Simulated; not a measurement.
Theory: DFT PBE, scalar-relativistic, plane waves, PAW. All cells share a 420 eV cutoff and Γ-centred k meshes spaced about 0.3 Å⁻¹ or finer (0.25 for metals, 2π included). No spin polarisation.

All energies are static (0 K, no zero-point motion).

Compare these two cells of MgCl₄, each relaxed at this level.

A.

Space group Immm (No. 71). a = 3.547 Å, b = 8.456 Å, c = 11.957 Å, α = 90.00°, β = 90.00°, γ = 90.00°
| atom | site | symmetry | x | y | z |
| --- | --- | --- | --- | --- | --- |
| Mg | 2a | mmm | 0.0000 | 0.0000 | 0.0000 |
| Cl | 4i | mm2 | 0.5000 | 0.5000 | 0.0842 |
| Cl | 4j | mm2 | 0.0000 | 0.5000 | 0.6372 |

B.

Space group P-3m1 (No. 164). a = 3.749 Å, b = 3.749 Å, c = 12.256 Å, α = 90.00°, β = 90.00°, γ = 120.00°
| atom | site | symmetry | x | y | z |
| --- | --- | --- | --- | --- | --- |
| Mg | 1a | -3m. | 0.0000 | 0.0000 | 0.0000 |
| Cl | 2c | 3m. | 0.0000 | 0.0000 | 0.4184 |
| Cl | 2d | 3m. | 0.6667 | 0.3333 | 0.8901 |

Task: Which form is favoured at zero pressure, and by what margin per atom?

Result: B is lower, by 111 meV/atom. A has space group Immm (No. 71), 35.9 Å³/atom and a gap of 2.17 eV on its mesh; B has space group P-3m1 (No. 164), 29.8 Å³/atom and a gap of 1.93 eV. Counting Cl atoms around Mg (those within 1.25 times the shortest such distance or 1.15 times the sum of covalent radii, 1.27 where that leaves under three), A has Mg 4 and B has Mg 6. A and B both hold Cl–Cl pairs. Both come from trial cells of a structure search, whose lowest cell (P1, 32.8 Å³/atom) lies 26 meV/atom below the lower of the two.

Weakly bound directions are ill-defined at this level, which has no dispersion term (Immm, P-3m1), and this can change margins and order among such cells. Kohn–Sham gaps at this level usually fall short of measured ones. With atoms moved at random, B went lower on a coarse mesh, which no converged run confirmed. Other cells relaxed within their symmetry can be saddle points. Some structure types and database cells were kept out of the candidates from the start, so a known form may be missing.

Time and hardware: 3 of the runs behind this (PBE cell relaxation; inputs of 5 to 10 atoms) took 42 s to 11 min of wall time each, on one thread of AMD EPYC 9R45 (Zen 5). Launch command: `dft run input.yaml --threads 1 --pin off --max-ram 2560MiB --backend cpu --events-out ev --progress --plain --runs-dir out`. The hosts were shared, so the times are rough. The program was a development build.
